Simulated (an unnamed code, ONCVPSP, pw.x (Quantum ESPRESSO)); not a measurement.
pw.x on fcc W: one setting changed

Potential: optimised norm-conserving Vanderbilt (ONCV), ONCVPSP 4.0.1.1 (patched build), PBE; core [Kr] 4d10 4f14, reference 5s2 5p6 5d4 6s2; waves: 5s+6s: rc 2.00 bohr, ncon 4, nbas 8, qcut 5.8 1/bohr, 2 projectors; 5p: rc 1.60 bohr, ncon 4, nbas 8, qcut 7.3 1/bohr, 2 projectors, debl 2.7 Ha; 5d: rc 3.38 bohr, ncon 4, nbas 8, qcut 4.5 1/bohr, 2 projectors, debl 2.6 Ha; local part: polynomial inside 1.25 bohr (lpopt 5, dvloc0 1 Ha); core correction: polynomial model core, fcfact 0.5.

The reference run (k-mesh 14³, cutoffs 60/240 Ry, Fermi–Dirac 0.01 Ry, mixing_beta 0.4, conv_thr 1e-9, no spin) gives -3.02 GPa at 16.478 Å³/atom, where all-electron LAPW gives -0.06 GPa. This run, with its own iteration cap, changes k-mesh points per axis to 1, a wrong or extreme entry chosen on purpose.

```
&control
  calculation='scf', prefix='x', pseudo_dir='./', outdir='./tmp', tstress=.true., disk_io='none'
/
&system
  ibrav=0, nat=1, ntyp=1, ecutwfc=60, ecutrho=240, nbnd=15,
  occupations='smearing', smearing='fd', degauss=0.01
/
&electrons
  conv_thr=1e-09, mixing_beta=0.4, electron_maxstep=70
/
ATOMIC_SPECIES
W 1.0 W.UPF
CELL_PARAMETERS angstrom
  0.00000000 2.01972156 2.01972156
  2.01972156 0.00000000 2.01972156
  2.01972156 2.01972156 0.00000000
ATOMIC_POSITIONS crystal
W 0.0000 0.0000 0.0000
K_POINTS automatic
1 1 1 0 0 0
```

```bash
pw.x < W.scf.in > W.scf.out
```

**Question.** How does the run end?

**Answer.** It converges in 8 iterations; the free energy moves by -1.44 eV/atom and the pressure by +94.24 GPa. The result is not a property of the crystal.

```
Message from routine setup:
     using ibrav=0 with symmetry is DISCOURAGED, use correct ibrav instead
     lattice parameter (alat)  =       5.3977  a.u.
     unit-cell volume          =     111.1991 (a.u.)^3
     number of electrons       =        14.00
     number of Kohn-Sham states=           15
     kinetic-energy cutoff     =      60.0000  Ry
     charge density cutoff     =     240.0000  Ry
     scf convergence threshold =      1.0E-09
     Exchange-correlation= PBE
     number of k points=     1  Fermi-Dirac smearing, width (Ry)=  0.0100
     iteration #  1     ecut=    60.00 Ry     beta= 0.40
     total energy              =    -164.95686854 Ry
     estimated scf accuracy    <       0.06147772 Ry
     iteration #  2     ecut=    60.00 Ry     beta= 0.40
     total energy              =    -164.95969027 Ry
     estimated scf accuracy    <       0.02056067 Ry
     iteration #  3     ecut=    60.00 Ry     beta= 0.40
     total energy              =    -164.96036989 Ry
     estimated scf accuracy    <       0.00010100 Ry
     [... 2 iterations left out ...]
     iteration #  6     ecut=    60.00 Ry     beta= 0.40
     total energy              =    -164.96039134 Ry
     estimated scf accuracy    <       0.00000008 Ry
     iteration #  7     ecut=    60.00 Ry     beta= 0.40
     total energy              =    -164.96039136 Ry
     estimated scf accuracy    <          1.1E-09 Ry
     iteration #  8     ecut=    60.00 Ry     beta= 0.40
     the Fermi energy is    21.5405 ev
!    total energy              =    -164.96039136 Ry
     estimated scf accuracy    <          6.9E-10 Ry
     smearing contrib. (-TS)   =      -0.03819085 Ry
     The total energy is F=E-TS. E is the sum of the following terms:
     one-electron contribution =     -15.29816896 Ry
     hartree contribution      =      16.71067992 Ry
     xc contribution           =     -48.61153210 Ry
     ewald contribution        =    -117.72317937 Ry
     convergence has been achieved in   8 iterations
          total   stress  (Ry/bohr**3)                   (kbar)     P=      912.21
     Message from routine punch:
     Nothing written, as per user request (disk_io='none')
```

The run took about 0.4 s on one core of a shared host (Neoverse-V2, 96 threads, 742 GiB, load 76).

Quantum ESPRESSO was version 7.5.
